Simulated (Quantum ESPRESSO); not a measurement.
# MgO (Periclase): phonons by linear response, part 2 of 5

How does MgO (Periclase) vibrate, and is this structure a minimum?

Quantum ESPRESSO 7.5; DFT LDA, scalar-relativistic, plane waves, PseudoDojo norm-conserving pseudopotentials.

So far. Step 2 (A first look): A gap of 4.7 eV opens on this mesh, so the crystal is taken as an insulator; the start stands at -6.5 GPa. Step 4 (Ground state): The cell stands at -0.008 GPa, close enough for phonons.

The database entry behind the starting cell differs from later determinations by our own check (about 0.1 % long), so it need not match the best structure at ambient conditions.

## (5) Phonons on a q mesh

Linear response treats each wavevector in the unit cell, with no supercell; the 4×4×4 mesh fixes the range of the force constants to be had.

Contents of ph.in:

```
phonons
&inputph
   prefix = 'x'
   outdir = './tmp'
   fildyn = 'x.dyn'
   tr2_ph = 1.0d-18
   epsil = .true.
   ldisp = .true.
   nq1 = 4
   nq2 = 4
   nq3 = 4
/
```

Launch:

```sh
> OMP_NUM_THREADS=1 mpirun -n 4 ph.x -nk 4 -in ph.in > ph.out
```

Numbers of over 12 decimals in the logs are rounded to 6 here.

Output:

```text
[banners, grids, parts of the stress and lines that vanish by symmetry left out]
[banner, memory and clock lines left out]
Program PHONON v.7.5

[...]
Exchange-correlation= PW
                           (   1   4   0   0   0   0   0)
[...]
(   8 q-points):
[...]
kinetic-energy cut-off    =      92.0000  Ry
     charge density cut-off    =     368.0000  Ry
     convergence threshold     =      1.0E-18
[...]
Exchange-correlation= PW
                           (   1   4   0   0   0   0   0)
[...]
q = (   0.0000000   0.0000000   0.0000000 )
     49 Sym.Ops. (with q -> -q+G )
     G cutoff =  288.0771  (  14361 G-vectors)     FFT grid: ( 36, 36, 36)
     number of k points=    72
[...]
Mode symmetry, O_h (m-3m)  point group:
[...]
Dielectric constant
[...]
End of electric fields calculation
          Dielectric constant in cartesian axis
          (       3.171332608       0.000000000      -0.000000000 )
          (       0.000000000       3.171332608       0.000000000 )
          (      -0.000000000      -0.000000000       3.171332608 )
          Effective charges (d Force / dE) in cartesian axis without acoustic sum rule applied (asr)
           atom    1  Mg    Mean Z*:        1.97179
      Ex  (        1.97179       -0.00000       -0.00000 )
      Ey  (       -0.00000        1.97179        0.00000 )
      Ez  (        0.00000        0.00000        1.97179 )
           atom    2  O     Mean Z*:       -1.97154
      Ex  (       -1.97154       -0.00000       -0.00000 )
      Ey  (       -0.00000       -1.97154        0.00000 )
      Ez  (       -0.00000        0.00000       -1.97154 )
          Effective charges Sum: Mean:        0.00026
[...]
Effective charges (d Force / dE) in cartesian axis with asr applied:
           atom    1  Mg    Mean Z*:        1.97167
[...]
atom    2  O     Mean Z*:       -1.97167
[...]
Representation #   1 modes #   1   2   3
[...]
End of self-consistent calculation
     Convergence has been achieved
     Representation #   2 modes #   4   5   6
[...]
End of self-consistent calculation
     Convergence has been achieved
[...]
Dielectric constant in cartesian axis
          (       3.171332608       0.000000000      -0.000000000 )
          (       0.000000000       3.171332608       0.000000000 )
          (      -0.000000000      -0.000000000       3.171332608 )
          Effective charges (d Force / dE) in cartesian axis without acoustic sum rule applied (asr)
           atom    1  Mg    Mean Z*:        1.97179
      Ex  (        1.97179       -0.00000       -0.00000 )
      Ey  (       -0.00000        1.97179        0.00000 )
      Ez  (        0.00000        0.00000        1.97179 )
           atom    2  O     Mean Z*:       -1.97154
      Ex  (       -1.97154       -0.00000       -0.00000 )
      Ey  (       -0.00000       -1.97154        0.00000 )
      Ez  (       -0.00000        0.00000       -1.97154 )
          Effective charges Sum: Mean:        0.00026
[...]
Effective charges (d Force / dE) in cartesian axis with asr applied:
           atom    1  Mg    Mean Z*:        1.97167
[...]
atom    2  O     Mean Z*:       -1.97167
[...]
Effective charges (d P / du) in cartesian axis
[...]
q = (    0.000000000   0.000000000   0.000000000 )
[...]
freq (    1) =       0.102727 [THz] =       3.426602 [cm-1]
     freq (    2) =       0.102727 [THz] =       3.426602 [cm-1]
     freq (    3) =       0.102727 [THz] =       3.426602 [cm-1]
     freq (    4) =      12.263846 [THz] =     409.077872 [cm-1]
     freq (    5) =      12.263846 [THz] =     409.077872 [cm-1]
     freq (    6) =      12.263846 [THz] =     409.077872 [cm-1]
[...]
Mode symmetry, O_h (m-3m)  point group:
     freq (   1-   3) =          3.4  [cm-1]   --> T_1u G_15  G_4- I
     freq (   4-   6) =        409.1  [cm-1]   --> T_1u G_15  G_4- I
[...]
Mode symmetry, C_3v (3m)   point group:
[...]
Representation #   1 mode #   1
[...]
End of self-consistent calculation
     Convergence has been achieved
     Representation #   2 mode #   2
[...]
End of self-consistent calculation
     Convergence has been achieved
     Representation #   3 modes #   3   4
[...]
Convergence has been achieved
     Representation #   4 modes #   5   6
[...]
Convergence has been achieved
[...]
q = (   -0.176776695   0.176776695  -0.176776695 )
[...]
freq (    1) =       5.626883 [THz] =     187.692628 [cm-1]
     freq (    2) =       5.626883 [THz] =     187.692628 [cm-1]
     freq (    3) =       9.885845 [THz] =     329.756284 [cm-1]
     freq (    4) =      11.950420 [THz] =     398.623092 [cm-1]
     freq (    5) =      11.950420 [THz] =     398.623092 [cm-1]
     freq (    6) =      20.469151 [THz] =     682.777398 [cm-1]
[...]
Mode symmetry, C_3v (3m)   point group:
     freq (   1-   2) =        187.7  [cm-1]   --> E    L_3
     freq (   3-   3) =        329.8  [cm-1]   --> A_1  L_1
     freq (   4-   5) =        398.6  [cm-1]   --> E    L_3
     freq (   6-   6) =        682.8  [cm-1]   --> A_1  L_1
[...]
Mode symmetry, D_3d (-3m)  point group:
[...]
Representation #   1 mode #   1
[...]
Convergence has been achieved
     Representation #   2 modes #   2   3
[...]
Convergence has been achieved
     Representation #   3 mode #   4
[...]
Convergence has been achieved
     Representation #   4 modes #   5   6
[...]
Convergence has been achieved
[...]
q = (    0.353553391  -0.353553391   0.353553391 )
[...]
freq (    1) =       8.534640 [THz] =     284.684963 [cm-1]
     freq (    2) =       8.534640 [THz] =     284.684963 [cm-1]
[...]
Mode symmetry, D_3d (-3m)  point group:
     freq (   1-   2) =        284.7  [cm-1]   --> E_u  L_3'
     freq (   3-   4) =        370.7  [cm-1]   --> E_g  L_3
     freq (   5-   5) =        551.7  [cm-1]   --> A_2u L_2'
     freq (   6-   6) =        576.2  [cm-1]   --> A_1g L_1
[...]
Mode symmetry, C_4v (4mm)  point group:
[...]
Convergence has been achieved
[...]
Convergence has been achieved
[...]
Convergence has been achieved
[...]
Convergence has been achieved
[...]
q = (    0.000000000   0.353553391   0.000000000 )
[...]
Mode symmetry, C_4v (4mm)  point group:
     freq (   1-   2) =        218.8  [cm-1]   --> E    G_5 D_5
     freq (   3-   3) =        335.3  [cm-1]   --> A_1  G_1 D_1
     freq (   4-   5) =        433.0  [cm-1]   --> E    G_5 D_5
     freq (   6-   6) =        626.5  [cm-1]   --> A_1  G_1 D_1
[...]
Mode symmetry, C_s (m)     point group:
[...]
q = (    0.530330086  -0.176776695   0.530330086 )
[...]
Mode symmetry, C_s (m)     point group:
     freq (   1-   1) =        285.2  [cm-1]   --> A''
     freq (   2-   2) =        336.2  [cm-1]   --> A'
     freq (   3-   3) =        420.9  [cm-1]   --> A''
     freq (   4-   4) =        447.1  [cm-1]   --> A'
     freq (   5-   5) =        454.9  [cm-1]   --> A'
     freq (   6-   6) =        561.8  [cm-1]   --> A'
[...]
Mode symmetry, C_2v (mm2)  point group:
[...]
q = (    0.353553391   0.000000000   0.353553391 )
[...]
Mode symmetry, C_2v (mm2)  point group:
     freq (   1-   1) =        275.3  [cm-1]   --> B_1  D_3  S_3
     freq (   2-   2) =        324.3  [cm-1]   --> B_2  D_4  S_4
     freq (   3-   3) =        379.8  [cm-1]   --> B_1  D_3  S_3
     freq (   4-   4) =        419.8  [cm-1]   --> A_1  D_1  S_1
     freq (   5-   5) =        469.2  [cm-1]   --> B_2  D_4  S_4
     freq (   6-   6) =        593.1  [cm-1]   --> A_1  D_1  S_1
[...]
Mode symmetry, D_4h(4/mmm) point group:
[...]
Convergence has been achieved
[...]
Convergence has been achieved
[...]
Convergence has been achieved
[...]
Convergence has been achieved
[...]
q = (    0.000000000  -0.707106781   0.000000000 )
[...]
freq (    5) =      13.724824 [THz] =     457.810839 [cm-1]
     freq (    6) =      16.606944 [THz] =     553.948014 [cm-1]
[...]
Mode symmetry, D_4h(4/mmm) point group:
     freq (   1-   2) =        292.6  [cm-1]   --> E_u  X_5' M_5'
     freq (   3-   3) =        433.4  [cm-1]   --> A_2u X_4' M_4'
     freq (   4-   5) =        457.8  [cm-1]   --> E_u  X_5' M_5'
     freq (   6-   6) =        553.9  [cm-1]   --> A_2u X_4' M_4'
[...]
Mode symmetry, D_2d (-42m) point group:
[...]
Representation #   1 mode #   1
[...]
Convergence has been achieved
     Representation #   2 mode #   2
[...]
Convergence has been achieved
     Representation #   3 modes #   3   4
[...]
End of self-consistent calculation
     Convergence has been achieved
     Representation #   4 modes #   5   6
[...]
End of self-consistent calculation
     Convergence has been achieved
[...]
q = (   -0.353553391  -0.707106781   0.000000000 )
[...]
freq (    1) =      10.591919 [THz] =     353.308387 [cm-1]
     freq (    2) =      11.470687 [THz] =     382.620946 [cm-1]
     freq (    3) =      11.470687 [THz] =     382.620946 [cm-1]
     freq (    4) =      13.474533 [THz] =     449.462040 [cm-1]
     freq (    5) =      15.194230 [THz] =     506.824954 [cm-1]
     freq (    6) =      15.194230 [THz] =     506.824954 [cm-1]
[...]
Mode symmetry, D_2d (-42m) point group:
     freq (   1-   1) =        353.3  [cm-1]   --> B_2  X_3  W_2
     freq (   2-   3) =        382.6  [cm-1]   --> E    X_5  W_3
     freq (   4-   4) =        449.5  [cm-1]   --> A_1  X_1  W_1
     freq (   5-   6) =        506.8  [cm-1]   --> E    X_5  W_3
```

The job ended after 62 min (4 MPI ranks of Arm Neoverse V1, shared host).

Read from the output:

- miss of the charge sum rule: 2.50e-4 e
- largest acoustic frequency at the zone centre before the sum rule: 3.43 cm⁻¹
- highest optical zone-centre mode (no LO-TO term): 409.1 cm⁻¹
- lowest optical zone-centre mode: 409.1 cm⁻¹
- mean high-frequency dielectric constant: 3.171
- largest Born charge in size (third of the trace): 1.972 e
- lowest mode on the q mesh (acoustic ones at the zone centre apart): 187.7 cm⁻¹

Frequencies (cm⁻¹) at each irreducible wavevector; negative means imaginary. Frequencies by wavevector:

```
  q (fractions)  star  mode 1  mode 2  mode 3  mode 4  mode 5  mode 6
          0 0 0     1    3.43    3.43    3.43   409.1   409.1   409.1
       0 0 0.25     8   187.7   187.7   329.8   398.6   398.6   682.8
       0 0 -0.5     4   284.7   284.7   370.7   370.7   551.7   576.2
    0 0.25 0.25     6   218.8   218.8   335.3     433     433   626.5
    0 0.25 -0.5    24   285.2   336.2   420.9   447.1   454.9   561.8
   0 0.25 -0.25    12   275.2   324.3   379.8   419.8   469.1   593.1
    0 -0.5 -0.5     3   292.6   292.6   433.4   457.8   457.8     554
0.25 -0.5 -0.25     6   353.3   382.6   382.6   449.5   506.8   506.8
```

Born charge (rows field, columns displacement), before the sum rule (e), principal values of the symmetric part by kind of site:

```
atom  atoms with these values    low  middle   high   mean
 Mg1                        1   1.97    1.97   1.97   1.97
  O2                        1  -1.97   -1.97  -1.97  -1.97
```

In full for Mg1:

```
1.97 0.00 0.00
0.00 1.97 0.00
0.00 0.00 1.97
```

High-frequency dielectric tensor:

```
3.17 0.00 0.00
0.00 3.17 0.00
0.00 0.00 3.17
```

The acoustic modes at Γ come out as far as 3.4 cm⁻¹ from zero, where they should vanish, a small numerical error; the Born charges miss their sum rule by 2.5e-4 e, which is good.

## (6) Force constants in real space

The dynamical matrices of the mesh are Fourier-transformed to force constants in real space, after the long-range dipole part is taken out.

Contents of q2r.in:

```
&input
   fildyn = 'x.dyn'
   zasr = 'simple'
   flfrc = 'x.fc'
/
```

Launch:

```sh
> q2r.x < q2r.in > q2r.out
```

Output:

```text
[banners, grids, parts of the stress and lines that vanish by symmetry left out]
[banner, memory and clock lines left out]
Program Q2R v.7.5

  reading grid info from file x.dyn0

  reading force constants from file x.dyn1
 macroscopic fields = T
   3.17133   0.00000  -0.00000
   0.00000   3.17133  -0.00000
[...]
na=            1
[...]
na=            2
[...]
-0.00000  -1.97154   0.00000
  -0.00000   0.00000  -1.97154
  alpha Ewald:   0.782818
  nqs=            1
 q=   0.00000000  0.00000000  0.00000000
  reading force constants from file x.dyn2
  alpha Ewald:   0.782818
  nqs=            8
 q=  -0.17677670  0.17677670 -0.17677670
[...]
reading force constants from file x.dyn7
  alpha Ewald:   0.782818
  nqs=            3
[...]
reading force constants from file x.dyn8
  alpha Ewald:   0.782818
  nqs=            6
[...]
q=  -0.70710678 -0.35355339 -0.00000000
 q=   0.00000000 -0.35355339 -0.70710678

      q-space grid ok, #points =   64

      fft-check warning: sum of imaginary terms = 7.144056E-09
```

It took 0.48 s on 1 thread.

## (7) Interpolated phonon bands

From the force constants any wavevector is cheap; points of the mesh come back as solved, but for the sum rule and, in polar crystals, the LO-TO term at Γ; the rest is interpolation.

Contents of matdyn.in:

```
&input
   asr = 'simple'
   flfrc = 'x.fc'
   flfrq = 'x.freq'
   flvec = 'x.modes'
   q_in_band_form = .true.
   q_in_cryst_coord = .true.
/
8
  0.0000000   0.0000000   0.0000000  12  ! GAMMA
  0.0000000   0.5000000   0.5000000  12  ! X
  0.0000000   0.6250000   0.3750000   1  ! U
 -0.3750000   0.3750000  -0.0000000  12  ! K
  0.0000000   0.0000000   0.0000000  12  ! GAMMA
 -0.0000000   0.5000000  -0.0000000  12  ! L
 -0.2500000   0.5000000   0.2500000  12  ! W
  0.0000000   0.5000000   0.5000000   1  ! X
```

Launch:

```sh
> matdyn.x -in matdyn.in > matdyn.out
```

Output:

```text
[banner, memory and clock lines left out]
Program MATDYN v.7.5

 mass for atomic type   1 not given; uses mass from file x.fc
 mass for atomic type   2 not given; uses mass from file x.fc
```

Run time: 0.49 s. Hardware: 1 thread.

Read from the output:

```yaml
lowest_frequency_on_the_path: 0 cm⁻¹
```

Matdyn.x, sum rule simple. The phonon branches at the labelled points (cm⁻¹):

```
    point  branch 1  branch 2  branch 3  branch 4  branch 5  branch 6
        Γ         0         0         0       409       409       717
  halfway       219       219       335       433       433       626
        X       293       293       433       458       458       554
  halfway       295       325       427       450       471       548
        U       300       392       408       426       498       529
jump to K       300       392       408       426       498       529
  halfway       222       259       357       383       443       646
        Γ         0         0         0       409       409       717
  halfway       188       188       330       399       399       683
        L       285       285       371       371       552       576
  halfway       302       336       401       449       486       552
        W       353       383       383       450       507       507
  halfway       322       325       421       455       471       541
        X       293       293       433       458       458       554
```

The phonon branches as a text plot (rows in cm⁻¹):

```
    702 |****                      *********
    673 |    *                   **         **
    643 |     *                 *             **
    613 |      **              *                *
    583 |        *            *                  ****
    553 |         *******    *                   *** **       ***
    523 |                ****                       *  *** ***
    493 |               **  **                  *    ********
    463 |         ******      **               *      *   *******
    433 |    ****************** ****          *      * ***    ***
    404 |****    *       ****  *  *************     ***  * ***
    374 |       *        *  ******           * ******  *****
    344 |      *        *    *  *           *         *  *****
    314 |             ** **** *  *                  *****     **
    284 |     *   *******    ***           *    ******          *
    254 |    *  **             ** *            *
    224 |      *                **        *  **
    194 |   * *                  * *        *
    164 |    *                    *      * *
    135 |  **                      **     *
    105 |                          **   **
     75 | **                        *** *
     45 | *                          **
     15 |*                             *
         Γ           X  U|K            Γ         L        W     X
```

All branches are real along the path.

## (8) Density of states

Sums over the zone need many more wavevectors than were solved, so the interpolation is sampled on a dense mesh.

Contents of matdyn.in:

```
&input
   asr = 'simple'
   flfrc = 'x.fc'
   dos = .true.
   fldos = 'x.dos'
   nk1 = 19
   nk2 = 19
   nk3 = 19
   deltaE = 1.0
/
```

Launch:

```sh
> matdyn.x -in matdyn.in > matdyn.out
```

Output:

```text
[banner, memory and clock lines left out]
Program MATDYN v.7.5

 mass for atomic type   1 not given; uses mass from file x.fc
 mass for atomic type   2 not given; uses mass from file x.fc
```

Elapsed: 12 s, on 1 thread.

Numbers from this step:

* share of modes beyond 3i cm⁻¹ on the dense interpolated mesh: 0
* zero-point energy per atom: 75.18 meV
* heat capacity at 300 K: 18.27 J/(mol atoms K)
* vibrational entropy at 300 K: 13.32 J/(mol atoms K)

The phonon density of states has structure finer than the step of the table below, so its rows give means over 25 cm⁻¹, whole bins alone (the curve runs from 0 to 716 cm⁻¹). Peaks (cm⁻¹: height): total 300.0: 0.0259, 420.0: 0.0378, 440.0: 0.0353, 552.0: 0.0125; Mg 300.0: 0.0233, 424.0: 0.0189; O 416.0: 0.0211, 440.0: 0.0210, 552.0: 0.0120.

Tetrahedra. Phonon density of states against wavenumber; means over each step; values in 1/cm⁻¹/cell:

```
wavenumber (cm⁻¹)    total       Mg        O
               25   1.6e-5   9.2e-6   6.2e-6
               50   1.2e-4   6.9e-5   4.5e-5
               75   3.2e-4   2.0e-4   1.2e-4
              100   6.2e-4   3.8e-4   2.3e-4
              125  0.00105   6.6e-4   3.9e-4
              150  0.00163  0.00105   5.8e-4
              175  0.00245  0.00163   8.2e-4
              200  0.00363  0.00251  0.00111
              225  0.00536  0.00391  0.00145
              250  0.00817  0.00637  0.00180
              275   0.0147   0.0125  0.00216
              300   0.0224   0.0201  0.00230
              325   0.0124   0.0111  0.00127
              350  0.00885  0.00783  0.00102
              375   0.0133  0.00618  0.00711
              400   0.0254  0.00737   0.0180
              425   0.0341   0.0160   0.0181
              450   0.0239  0.00823   0.0157
              475   0.0134  0.00341   0.0100
              500  0.00698  0.00203  0.00494
              525  0.00588   9.3e-4  0.00495
              550   0.0107   6.0e-4   0.0101
              575  0.00776  0.00121  0.00655
              600  0.00533  0.00144  0.00389
              625  0.00413  0.00138  0.00275
              650  0.00328  0.00121  0.00207
              675  0.00248   9.6e-4  0.00152
              700  0.00145   5.7e-4   8.8e-4
```

Harmonic thermodynamic functions per atom, summed over the density of states scaled to three modes an atom; melting is ignored. Thermodynamic functions:

```
T (K)  F_vib (meV/atom)  S (J/mol-atom/K)  C_V (J/mol-atom/K)
    0             75.18                 0                   0
   50             75.17             0.106               0.395
  100             74.89             1.226               3.811
  200             70.91             6.901               13.13
  300             60.39             13.32               18.27
  400             43.57             18.97               20.81
  500             21.36             23.77               22.17
  600             -5.47             27.89               22.96
  700            -36.27             31.47               23.46
  800            -70.55             34.63                23.8
  900            -107.9             37.44               24.03
 1000            -148.1             39.98                24.2
```

At 300 K the heat capacity has reached 73 % of the Dulong-Petit value.

(Continued in part 3 of 5.)

[Host names and launcher messages were left out of these logs when they were recorded.]

[Logs are printed without paths, hosts, clocks, repeated set-up lines and the standing remarks that a program may print on its own settings, such as how far it seeks lower states.]

[Hosts, paths, dates, database ids (printed as entryN), source tags and the programs' standing remarks are cut or masked in the printed files.]
